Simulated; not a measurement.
The calculation used DFT PBE, scalar-relativistic, plane waves, PAW. Several structures of PC5 were relaxed, and the powder pattern of one of them was computed from 10° to 70° in 2θ (λ = 1.5406 Å; lines under 1 % are left out).

Cu Kα1 powder pattern (kinematic, no thermal factors).
2θ (°) (relative intensity): 12.32 (11), 18.53 (100), 37.57 (9), 40.20 (9), 40.70 (4), 42.20 (4), 44.60 (13), 47.80 (4), 51.70 (4), 56.19 (6), 57.77 (2), 61.21 (3), 66.72 (2)

**Question.** Which structure gives it?
1.

```cif
data_structure
_symmetry_space_group_name_H-M 'P31m'
_symmetry_Int_Tables_number 157
_cell_length_a 4.5304
_cell_length_b 4.5304
_cell_length_c 4.4429
_cell_angle_alpha 90.000
_cell_angle_beta 90.000
_cell_angle_gamma 120.000
_cell_volume 78.97
loop_
_atom_site_label
_atom_site_type_symbol
_atom_site_symmetry_multiplicity
_atom_site_Wyckoff_symbol
_atom_site_fract_x
_atom_site_fract_y
_atom_site_fract_z
_atom_site_occupancy
P1 P 1 a 0.00000 0.00000 0.13928 1
C1 C 2 b 0.66667 0.33333 0.00843 1
C2 C 3 c 0.00000 0.36808 0.01795 1
```

2.

```cif
data_structure
_symmetry_space_group_name_H-M 'R-3m:H'
_symmetry_Int_Tables_number 166
_cell_length_a 2.6456
_cell_length_b 2.6456
_cell_length_c 54.0033
_cell_angle_alpha 90.000
_cell_angle_beta 90.000
_cell_angle_gamma 120.000
_cell_volume 327.35
loop_
_atom_site_label
_atom_site_type_symbol
_atom_site_symmetry_multiplicity
_atom_site_Wyckoff_symbol
_atom_site_fract_x
_atom_site_fract_y
_atom_site_fract_z
_atom_site_occupancy
P1 P 6 c 0.66667 0.33333 0.22635 1
C1 C 6 c 0.00000 0.00000 0.27155 1
C2 C 6 c 0.00000 0.00000 0.24330 1
C3 C 6 c 0.33333 0.66667 0.30958 1
C4 C 6 c 0.33333 0.66667 0.28106 1
C5 C 6 c 0.00000 0.00000 0.01427 1
```

3.

```cif
data_structure
_symmetry_space_group_name_H-M 'P3m1'
_symmetry_Int_Tables_number 156
_cell_length_a 2.5885
_cell_length_b 2.5885
_cell_length_c 14.3529
_cell_angle_alpha 90.000
_cell_angle_beta 90.000
_cell_angle_gamma 120.000
_cell_volume 83.28
loop_
_atom_site_label
_atom_site_type_symbol
_atom_site_symmetry_multiplicity
_atom_site_Wyckoff_symbol
_atom_site_fract_x
_atom_site_fract_y
_atom_site_fract_z
_atom_site_occupancy
P1 P 1 a 0.00000 0.00000 0.90425 1
C1 C 1 b 0.33333 0.66667 0.95784 1
C2 C 1 a 0.00000 0.00000 0.24395 1
C3 C 1 b 0.33333 0.66667 0.24393 1
C4 C 1 a 0.00000 0.00000 0.57502 1
C5 C 1 b 0.33333 0.66667 0.57500 1
```

**Answer.** 3. Its strongest line, at 2θ = 18.53°, has d = λ/(2 sin θ) = 4.784 Å and is the (0 0 3) reflection of the conventional P3m1 cell with a = 2.588 Å, c = 14.353 Å. The others have their strongest lines at 20.0° (1); 41.6° (2).

The cells needn't be stable.
